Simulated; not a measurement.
Level of theory: DFT PBE, scalar-relativistic, plane waves, PAW, and for the lanthanide a 4f-in-core norm-conserving potential. All cells share a 630 eV cutoff and Γ-centred k meshes spaced at most about 0.3 Å⁻¹ (about 0.25 or finer for metals, 2π included). No spin polarisation.

All energies are static (0 K, no zero-point motion).

Two relaxed structures of Dy5C:

1.

```xyz
6
Lattice="-4.0564 4.0564 2.5040 4.0564 -4.0564 2.5040 4.0564 4.0564 -2.5040" Properties=species:S:1:pos:R:3 pbc="T T T"
Dy   -1.7421    3.3694    2.5040
Dy    5.7984    0.6869    0.0000
Dy    0.6869    2.3143    0.0000
Dy    3.3694    1.7421    2.5040
Dy    0.0000    0.0000    2.5040
C     0.0000    0.0000    0.0000
```

2.

```xyz
6
Lattice="2.8030 -8.3970 0.0000 2.8030 8.3970 0.0000 0.0000 0.0000 3.3797" Properties=species:S:1:pos:R:3 pbc="T T T"
Dy    2.8030    6.6532    1.6898
Dy    2.8030   -3.2670    0.0000
Dy    2.8030   -6.6532    1.6898
Dy    2.8030    3.2670    0.0000
Dy    2.8030    0.0000    1.6898
C     0.0000    0.0000    0.0000
```

Question: Which would you expect to be lower, and how large is the difference?

Answer: Cell 1 is lower, by 259 meV/atom. Cell 1 has space group I4/m (No. 87), 27.5 Å³/atom and no gap on its mesh; cell 2 has space group Cmmm (No. 65), 26.5 Å³/atom and no gap. Counting Dy atoms around C (those within 1.25 times the shortest such distance or 1.15 times the sum of covalent radii, 1.27 where that leaves under three), cell 1 has C 6 and cell 2 has C 4. The lower one is the more open, so pressure narrows the difference. In cell 1, around Dy on a site of symmetry m lie 1 C at 2.41 Å and 12 Dy at 3.41–3.79 Å; Dy on a site of symmetry 4/m is surrounded by 2 C at 2.50 Å, 8 Dy at 3.48 Å and 4 Dy at 3.79 Å; C has 6 Dy at 2.41–2.50 Å. In cell 2, Dy on a site of symmetry m2m is surrounded by 2 C at 2.43 Å and 11 Dy at 3.30–3.78 Å; around Dy on a second site of symmetry m2m lie 4 Dy at 3.37–3.38 Å and 8 Dy at 3.61–3.78 Å; around C lie 4 Dy at 2.43 Å and 4 Dy at 3.27 Å; 1 more site not described. Origin: cell 1, invented, then shaken at random and relaxed again; cell 2, invented.

Cells relaxed within their symmetry can be saddle points.

The lanthanide is trivalent by construction, without f bands, f moments or other valences.
